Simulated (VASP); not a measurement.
# Ir (R-3m) in VASP: notebook

One crystal, Ir, is run at these levels: r2SCAN; tasks: single point, relaxation of cell and atoms.

All numbers are computed with VASP 6.6.1; they aren't measurements. Logs are shortened: lines on timing, memory, paths and dates and some standing lists are left out, and cuts for length are marked.

## Step 1: The crystal as given

It takes space group R-3m (No. 166, trigonal). The conventional cell has a = 3.340 Å, b = 3.340 Å, c = 9.290 Å, α = 90.00°, β = 90.00°, γ = 120.00°. Ir (site symmetry 3m) has 3 Ir at 2.24 Å as nearest neighbours.

The cell was built by a generator and needn't be a form met in nature.

## Step 2: Single point, r2SCAN

The input, POSCAR:

```
Ir
1.0
    1.6699399464      0.9641402776      3.0967034164
   -1.6699399464      0.9641402776      3.0967034164
    0.0000000000     -1.9282805552      3.0967034164
Ir
2
Direct
    0.2275400000      0.2275400000      0.2275400000
    0.7724600000      0.7724600000      0.7724600000
```

The input, INCAR.step1:

```
PREC     = Accurate       # precision mode
ENCUT    = 520            # plane-wave cutoff, eV
ISMEAR   = 0              # smearing method
SIGMA    = 0.1            # smearing width, eV
LREAL    = False          # projectors in reciprocal space
LASPH    = True           # aspherical terms in the spheres
NELM     = 80             # most SCF steps
NBANDS   = 16             # bands
GGA      = PE             # functional
ALGO     = Normal         # electronic algorithm
EDIFF    = 1E-4           # SCF threshold, eV
LWAVE    = True           # write WAVECAR
LCHARG   = False          # write CHGCAR
```

The input, INCAR.step2:

```
PREC     = Accurate       # precision mode
ENCUT    = 520            # plane-wave cutoff, eV
EDIFF    = 1E-6           # SCF threshold, eV
ISMEAR   = 0              # smearing method
SIGMA    = 0.1            # smearing width, eV
LREAL    = False          # projectors in reciprocal space
LASPH    = True           # aspherical terms in the spheres
NELM     = 80             # most SCF steps
ALGO     = Normal         # electronic algorithm
ISIF     = 2              # what is computed and relaxed
LWAVE    = False          # write WAVECAR
LCHARG   = True           # write CHGCAR
METAGGA  = R2SCAN         # meta-GGA
LMIXTAU  = True         
LELF     = True           # ELF
LVHAR    = True         
NBANDS   = 16             # bands
ISTART   = 1
```

The input, KPOINTS:

```
Automatic mesh
0
Gamma
  6 6 6
```

Potentials or basis: VASP PAW PBE potentials, release 64 (Ir).

On the command line:

```console
$ cat potpaw_PBE.64/Ir/POTCAR > POTCAR
$ cp INCAR.step1 INCAR
$ mpirun -np 1 vasp_std > vasp.out
$ cp INCAR.step2 INCAR
$ mpirun -np 1 vasp_std > vasp.out
```

OUTCAR:

```text
PREC = Accurate
   ENCUT = 520
   EDIFF = 1E-6
   ISMEAR = 0
   LREAL = False
   LASPH = True
   NELM = 80
   ISIF = 2
   METAGGA = R2SCAN
   ISTART = 1

 ion  position               nearest neighbor table
   1  0.228  0.228  0.228-   2 2.24   2 2.24   2 2.24   2 2.75   2 2.75   2 2.75
   2  0.772  0.772  0.772-   1 2.24   1 2.24   1 2.24   1 2.75   1 2.75   1 2.75

  LATTYP: Found a trigonal (rhomboedric) cell.
 ALAT       =     3.6479909469
 COS(alpha) =     0.5808936906

  Lattice vectors:

 A1 = (   1.6699399464,   0.9641402776,   3.0967034164)
 A2 = (  -1.6699399464,   0.9641402776,   3.0967034164)
 A3 = (   0.0000000000,  -1.9282805552,   3.0967034164)

Analysis of symmetry for initial positions (statically):
=====================================================================
 Subroutine PRICEL returns:
 Original cell was already a primitive cell.

 Routine SETGRP: Setting up the symmetry group for a
 trigonal (rhombohedral) supercell.

 Subroutine GETGRP returns: Found 12 space group operations
 (whereof 12 operations were pure point group operations)
 out of a pool of 12 trial point group operations.

The static configuration has the point symmetry D_3d.

Analysis of symmetry for dynamics (positions and initial velocities):
=====================================================================
 Subroutine PRICEL returns:
 Original cell was already a primitive cell.

 Routine SETGRP: Setting up the symmetry group for a
 trigonal (rhombohedral) supercell.

 Subroutine GETGRP returns: Found 12 space group operations
 (whereof 12 operations were pure point group operations)
 out of a pool of 12 trial point group operations.

The dynamic configuration has the point symmetry D_3d.

 Subroutine INISYM returns: Found 12 space group operations
 (whereof 12 operations are pure point group operations),
 and found     1 'primitive' translations

----------------------------------------------------------------------------------------

                                     Primitive cell

  volume of cell :      29.9152

  direct lattice vectors                    reciprocal lattice vectors
     1.669939946  0.964140278  3.096703416     0.299411965  0.172865578  0.107641349
    -1.669939946  0.964140278  3.096703416    -0.299411965  0.172865578  0.107641349
     0.000000000 -1.928280555  3.096703416     0.000000000 -0.345731157  0.107641349

  length of vectors
     3.647990947  3.647990947  3.647990947     0.362100390  0.362100390  0.362100390
[... 81 lines left out ...]
   EDIFF  = 0.1E-05   stopping-criterion for ELM
   LREAL  =      F    real-space projection
   EDIFFG = 0.1E-04   stopping-criterion for IOM
   NSW    =      0    number of steps for IOM
   IBRION =     -1    ionic relax: 0-MD 1-quasi-New 2-CG
   NFREE  =      0    steps in history (QN), initial steepest desc. (CG)
   ISIF   =      2    stress and relaxation
   ISYM   =      2    0-nonsym 1-usesym 2-fastsym
   POTIM  = 0.5000    time-step for ionic-motion
   TEBEG  =    0.0;   TEEND  =   0.0 temperature during run
   PSTRESS=    0.0 pullay stress
   NELECT =      18.0000    total number of electrons
   NUPDOWN=      -1.0000    fix difference up-down
   EMIN   =  10.00;   EMAX   =-10.00  energy-range for DOS
   EFERMI =   0.00;   METHOD = LEGACY
   ISMEAR =     0;   SIGMA  =   0.10  broadening in eV -4-tet -1-fermi 0-gaus
   EFERMI_NEDOS =   21; number of points for ismear=-14 and -15
   IALGO  =     38    algorithm
   IMIX   =      4    mixing-type and parameters
     AMIX     =   0.40;   BMIX     =  1.00
     AMIX_MAG =   1.60;   BMIX_MAG =  1.00
  volume/ion in A,a.u.               =      14.96       100.94
  Fermi-wavevector in a.u.,A,eV,Ry     =   1.382086  2.611764 25.989322  1.910161
  Thomas-Fermi vector in A             =   2.506810
   LORBIT       =      0    0 simple, 1 ext, 2 COOP (PROOUT), +10 PAW based schemes
   METAGGA = R2SCAN    functional components
   LHFCALC =     F    Hartree Fock is set to
   AEXX    =    0.0000 exact exchange contribution
   IVDW    =     0    specifies the selected vdW correction
   LEPSILON=     F    determine dielectric tensor
   LRPA    =     F    only Hartree local field effects (RPA)
 non-spin polarized calculation
 Gauss-broadening in eV      SIGMA  =   0.10
  energy-cutoff  :      520.00
  volume of cell :       29.92
 maximum number of plane-waves:       828
   NGX = 13   NGY = 13   NGZ = 13

 number of electron      18.0000000 magnetization

 Free energy of the ion-electron system (eV)
  ---------------------------------------------------
  ext. energy  EPLUGINS =         0.00000000
  ---------------------------------------------------
  free energy    TOTEN  =      -101.08558098 eV

  energy without entropy =     -101.07691022  energy(sigma->0) =     -101.08124560

 E-fermi :   9.5654     XC(G=0): -14.5750

 val. band max:        9.5360870168   @ k =   0.3333   0.1667   0.1667
 cond. band min:       9.6145937886   @ k =   0.5000   0.5000   0.1667
 fundamental gap:      0.0785067718
 Fermi energy:         9.5653915577

 k-point     1 :       0.0000    0.0000    0.0000
  band No.  band energies     occupation
      1      -1.2744      2.00000
      2       1.8721      2.00000
      3       1.8721      2.00000
      4       2.4900      2.00000
      5       2.4900      2.00000
      6       2.4914      2.00000
[... 433 lines left out ...]
      3       2.9791      2.00000
      4       4.0570      2.00000
      5       4.2983      2.00000
      6       6.9364      2.00000
[... 8 lines left out ...]
     15      24.1486      0.00000
     16      26.6935      0.00000

 [... further k-points ...]

------------------------ aborting loop because EDIFF is reached ----------------------------------------

  FORCE on cell =-STRESS in cart. coord.  units (eV):
  Direction    XX          YY          ZZ          XY          YZ          ZX
  --------------------------------------------------------------------------------------
  -------------------------------------------------------------------------------------
  Total       15.0525367     15.0525367      8.4521020      0.0000000      0.0000000      0.0000000
  in kB      806.1731564    806.1731564    452.6717255      0.0000000      0.0000000      0.0000000
  external PRESSURE =     688.3393461 kB  Pullay stress =       0.0000000 kB

 VOLUME and BASIS-vectors are now :
 -----------------------------------------------------------------------------
  energy-cutoff  :      520.00
  volume of cell :       29.92
      direct lattice vectors                 reciprocal lattice vectors
     1.669939946  0.964140278  3.096703416     0.299411965  0.172865578  0.107641349
    -1.669939946  0.964140278  3.096703416    -0.299411965  0.172865578  0.107641349
     0.000000000 -1.928280555  3.096703416     0.000000000 -0.345731157  0.107641349

 POSITION                                       TOTAL-FORCE (eV/Angst)
 -----------------------------------------------------------------------------------
      0.00000      0.00000      2.11387         0.000000      0.000000      5.944586
      0.00000      0.00000      7.17624         0.000000      0.000000     -5.944586
 -----------------------------------------------------------------------------------
    total drift:                               -0.000000      0.000000     -0.000000

  FREE ENERGIE OF THE ION-ELECTRON SYSTEM (eV)
  ---------------------------------------------------
  free  energy   TOTEN  =      -101.0855809768 eV

  energy  without entropy=     -101.0769102191  energy(sigma->0) =     -101.08124560
```

OSZICAR.step1:

```text
N       E                     dE             d eps       ncg     rms          rms(c)
DAV:   1     0.150806724638E+03    0.15081E+03   -0.85843E+03  1024   0.113E+03
DAV:   2    -0.107145270222E+02   -0.16152E+03   -0.14496E+03  1024   0.307E+02
DAV:   3    -0.146363148188E+02   -0.39218E+01   -0.38741E+01  1360   0.578E+01
DAV:   4    -0.146794340102E+02   -0.43119E-01   -0.43107E-01  1208   0.518E+00
DAV:   5    -0.146806496731E+02   -0.12157E-02   -0.12156E-02  1408   0.915E-01    0.267E+01
DAV:   6    -0.141136263205E+02    0.56702E+00   -0.59394E-01  1320   0.933E+00    0.132E+01
DAV:   7    -0.139625945144E+02    0.15103E+00   -0.25749E-01  1352   0.546E+00    0.219E+00
DAV:   8    -0.139529887565E+02    0.96058E-02   -0.26888E-02  1232   0.191E+00    0.545E-01
DAV:   9    -0.139524181374E+02    0.57062E-03   -0.10609E-03  1248   0.337E-01    0.158E-01
DAV:  10    -0.139524096304E+02    0.85070E-05   -0.11489E-04   816   0.917E-02
   1 F= -.13952410E+02 E0= -.13947518E+02  d E =-.978418E-02
```

Run time: 38 s. Hardware: 1 thread of Intel Xeon 6975P-C (Granite Rapids), shared host; peak memory 0.16 GiB.

Results:

- Free energy: -101.0856 eV
- Pressure: 68.8 GPa
- Largest force: 5.945 eV/Å
- Band gap on the k mesh: none (metal or under the smearing width)

Forces in eV/Å, atoms in the order of the input:
```
Ir   0.000  0.000  5.945
Ir   0.000  0.000 -5.945
```

Levels at points of the mesh, in eV from the Fermi level:
```csv
k point,band 6,band 7,band 8,band 9,band 10,band 11,band 12,band 13
"(0.00, 0.00, 0.00)",-7.07,-0.69,1.32,1.32,3.51,3.51,10.48,11.64
"(0.50, 0.00, 0.00)",-4.19,-3.94,-2.66,-0.13,0.17,0.23,0.91,10.43
"(0.50, 0.50, 0.00)",-2.59,-2.07,-2.01,-1.30,0.50,3.27,4.78,5.95
"(0.50, 0.50, 0.50)",-5.62,-2.90,-1.07,-1.07,-0.41,-0.41,0.53,14.98
```

Caveat: the k mesh is coarse (spacing up to 0.38 Å⁻¹), so the values aren't converged; the pressure on the cell as given is tens of GPa; the PAW data sets were made with another functional, which shifts forces and pressure a little.

## Step 3: Single point, r2SCAN

This run uses another cell than the first one, of 16.69 Å³/atom, 1.116 times its volume.

The input, POSCAR:

```
Ir
1.0
    1.7841745846      1.0300936767      3.0262198157
   -1.7841745846      1.0300936767      3.0262198157
    0.0000000000     -2.0601873534      3.0262198157
Ir
2
Direct
    0.2445252133      0.2445252133      0.2445252133
    0.7554747867      0.7554747867      0.7554747867
```

The input, INCAR.step1:

```
SYSTEM = Ir
  ALGO = Normal
  EDIFF = 1E-4
  ENCUT = 520
  GGA = PE
  ISMEAR = 0
  LASPH = .TRUE.
  LCHARG = .FALSE.
  LREAL = .FALSE.
  LWAVE = .TRUE.
  NBANDS = 16
  NELM = 80
  PREC = Accurate
  SIGMA = 0.1
```

The input, INCAR.step2:

```
SYSTEM = Ir
  ALGO = Normal
  EDIFF = 1E-6
  ENCUT = 520
  ISIF = 2
  ISMEAR = 0
  ISTART = 1
  LASPH = .TRUE.
  LCHARG = .TRUE.
  LELF = .TRUE.
  LMIXTAU = .TRUE.
  LREAL = .FALSE.
  LVHAR = .TRUE.
  LWAVE = .FALSE.
  METAGGA = R2SCAN
  NBANDS = 16
  NELM = 80
  PREC = Accurate
  SIGMA = 0.1
```

The input, KPOINTS:

```
k-points
0
G
  6 6 6
  0 0 0
```

Potentials or basis: VASP PAW PBE potentials, release 64 (Ir).

On the command line:

```console
$ cat potpaw_PBE.64/Ir/POTCAR > POTCAR
$ cp INCAR.step1 INCAR
$ mpirun -np 1 vasp_std > vasp.out
$ cp INCAR.step2 INCAR
$ mpirun -np 1 vasp_std > vasp.out
```

OUTCAR:

```text
SYSTEM = Ir
   EDIFF = 1E-6
   ENCUT = 520
   ISIF = 2
   ISMEAR = 0
   ISTART = 1
   LASPH = .TRUE.
   LREAL = .FALSE.
   METAGGA = R2SCAN
   NELM = 80
   PREC = Accurate

 ion  position               nearest neighbor table
   1  0.245  0.245  0.245-   2 2.50   2 2.50   2 2.50   2 2.62   2 2.62   2 2.62
   2  0.755  0.755  0.755-   1 2.50   1 2.50   1 2.50   1 2.62   1 2.62   1 2.62

  LATTYP: Found a trigonal (rhomboedric) cell.
 ALAT       =     3.6609258807
 COS(alpha) =     0.5249680503

  Lattice vectors:

 A1 = (   1.7841745846,   1.0300936767,   3.0262198157)
 A2 = (  -1.7841745846,   1.0300936767,   3.0262198157)
 A3 = (   0.0000000000,  -2.0601873534,   3.0262198157)

Analysis of symmetry for initial positions (statically):
=====================================================================
 Subroutine PRICEL returns:
 Original cell was already a primitive cell.

 Routine SETGRP: Setting up the symmetry group for a
 trigonal (rhombohedral) supercell.

 Subroutine GETGRP returns: Found 12 space group operations
 (whereof 12 operations were pure point group operations)
 out of a pool of 12 trial point group operations.

The static configuration has the point symmetry D_3d.

Analysis of symmetry for dynamics (positions and initial velocities):
=====================================================================
 Subroutine PRICEL returns:
 Original cell was already a primitive cell.

 Routine SETGRP: Setting up the symmetry group for a
 trigonal (rhombohedral) supercell.

 Subroutine GETGRP returns: Found 12 space group operations
 (whereof 12 operations were pure point group operations)
 out of a pool of 12 trial point group operations.

The dynamic configuration has the point symmetry D_3d.

 Subroutine INISYM returns: Found 12 space group operations
 (whereof 12 operations are pure point group operations),
 and found     1 'primitive' translations

[... 115 lines left out ...]
  volume/ion in A,a.u.               =      16.69       112.60
  Fermi-wavevector in a.u.,A,eV,Ry     =   1.332633  2.518310 24.162714  1.775909
  Thomas-Fermi vector in A             =   2.461552
   LORBIT       =      0    0 simple, 1 ext, 2 COOP (PROOUT), +10 PAW based schemes
   METAGGA = R2SCAN    functional components
   LHFCALC =     F    Hartree Fock is set to
   AEXX    =    0.0000 exact exchange contribution
   IVDW    =     0    specifies the selected vdW correction
   LEPSILON=     F    determine dielectric tensor
   LRPA    =     F    only Hartree local field effects (RPA)
 non-spin polarized calculation
 Gauss-broadening in eV      SIGMA  =   0.10
  energy-cutoff  :      520.00
  volume of cell :       33.37
 maximum number of plane-waves:       914
   NGX = 13   NGY = 13   NGZ = 13

 number of electron      18.0000000 magnetization

 Free energy of the ion-electron system (eV)
  ---------------------------------------------------
  ext. energy  EPLUGINS =         0.00000000
  ---------------------------------------------------
  free energy    TOTEN  =      -102.64029465 eV

  energy without entropy =     -102.62588184  energy(sigma->0) =     -102.63308825

 E-fermi :   7.4673     XC(G=0): -13.8809

 val. band max:        7.4581526275   @ k =   0.3333   0.3333   0.3333
 cond. band min:       7.4948900896   @ k =   0.5000  -0.0000  -0.0000
 fundamental gap:      0.0367374621
 Fermi energy:         7.4672576900

 k-point     1 :       0.0000    0.0000    0.0000
  band No.  band energies     occupation
      1      -2.0091      2.00000
      2       1.1751      2.00000
      3       1.1751      2.00000
      4       1.8680      2.00000
      5       2.0928      2.00000
      6       2.0928      2.00000
[... 433 lines left out ...]
      3       2.2327      2.00000
      4       3.0489      2.00000
      5       3.5350      2.00000
      6       6.0565      2.00000
[... 8 lines left out ...]
     15      22.0118      0.00000
     16      23.9633      0.00000

 [... further k-points ...]

------------------------ aborting loop because EDIFF is reached ----------------------------------------

  FORCE on cell =-STRESS in cart. coord.  units (eV):
  Direction    XX          YY          ZZ          XY          YZ          ZX
  --------------------------------------------------------------------------------------
  -------------------------------------------------------------------------------------
  Total        0.3322725      0.3322725      0.2819510      0.0000000     -0.0000000     -0.0000000
  in kB       15.9528836     15.9528836     13.5368734      0.0000000     -0.0000000     -0.0000000
  external PRESSURE =      15.1475469 kB  Pullay stress =       0.0000000 kB

 VOLUME and BASIS-vectors are now :
 -----------------------------------------------------------------------------
  energy-cutoff  :      520.00
  volume of cell :       33.37
      direct lattice vectors                 reciprocal lattice vectors
     1.784174585  1.030093677  3.026219816     0.280241633  0.161797583  0.110148421
    -1.784174585  1.030093677  3.026219816    -0.280241633  0.161797583  0.110148421
     0.000000000 -2.060187353  3.026219816     0.000000000 -0.323595165  0.110148421

 POSITION                                       TOTAL-FORCE (eV/Angst)
 -----------------------------------------------------------------------------------
      0.00000      0.00000      2.21996         0.000000     -0.000000      0.050744
      0.00000      0.00000      6.85870         0.000000      0.000000     -0.050744
 -----------------------------------------------------------------------------------
    total drift:                                0.000000     -0.000000      0.000000

  FREE ENERGIE OF THE ION-ELECTRON SYSTEM (eV)
  ---------------------------------------------------
  free  energy   TOTEN  =      -102.6402946468 eV

  energy  without entropy=     -102.6258818443  energy(sigma->0) =     -102.63308825
```

OUTCAR.step1:

```text
SYSTEM = Ir
   EDIFF = 1E-4
   ENCUT = 520
   GGA = PE
   ISMEAR = 0
   LASPH = .TRUE.
   LREAL = .FALSE.
[... 678 lines left out ...]
      0.00000      0.00000      2.21996         0.000000     -0.000000      0.144673
      0.00000      0.00000      6.85870         0.000000      0.000000     -0.144673
 -----------------------------------------------------------------------------------
    total drift:                                0.000000     -0.000000      0.000000

  FREE ENERGIE OF THE ION-ELECTRON SYSTEM (eV)
  ---------------------------------------------------
  free  energy   TOTEN  =       -15.6525652207 eV

  energy  without entropy=      -15.6365363491  energy(sigma->0) =      -15.64455078
```

OSZICAR.step1:

```text
N       E                     dE             d eps       ncg     rms          rms(c)
DAV:   1     0.142028100634E+03    0.14203E+03   -0.82600E+03  1024   0.110E+03
DAV:   2    -0.122541034761E+02   -0.15428E+03   -0.13704E+03  1024   0.296E+02
DAV:   3    -0.164026646002E+02   -0.41486E+01   -0.40729E+01  1344   0.576E+01
DAV:   4    -0.164447049065E+02   -0.42040E-01   -0.42032E-01  1216   0.508E+00
DAV:   5    -0.164458469404E+02   -0.11420E-02   -0.11420E-02  1384   0.875E-01    0.165E+01
DAV:   6    -0.157475747040E+02    0.69827E+00   -0.10167E+00  1304   0.125E+01    0.705E+00
DAV:   7    -0.156612824740E+02    0.86292E-01   -0.17755E-01  1328   0.458E+00    0.230E+00
DAV:   8    -0.156543205782E+02    0.69619E-02   -0.13018E-02  1136   0.129E+00    0.101E+00
DAV:   9    -0.156525524818E+02    0.17681E-02   -0.56988E-04  1216   0.230E-01    0.535E-02
DAV:  10    -0.156525652207E+02   -0.12739E-04   -0.28359E-05   648   0.404E-02
   1 F= -.15652565E+02 E0= -.15644551E+02  d E =-.160289E-01
```

Run time: 32 s. Hardware: 1 thread of Intel Xeon 6975P-C (Granite Rapids), shared host; peak memory 0.17 GiB.

What came out:

* Free energy: -102.6403 eV
* Pressure: 1.5 GPa
* Largest force: 0.051 eV/Å
* Band gap on the k mesh: none (metal or under the smearing width)

Forces in eV/Å, atoms in the order of the input:
```
Ir   0.000  0.000  0.051
Ir   0.000  0.000 -0.051
```

Caveat: the PAW data sets were made with another functional, which shifts forces and pressure a little.

[end of part 1 of 2]
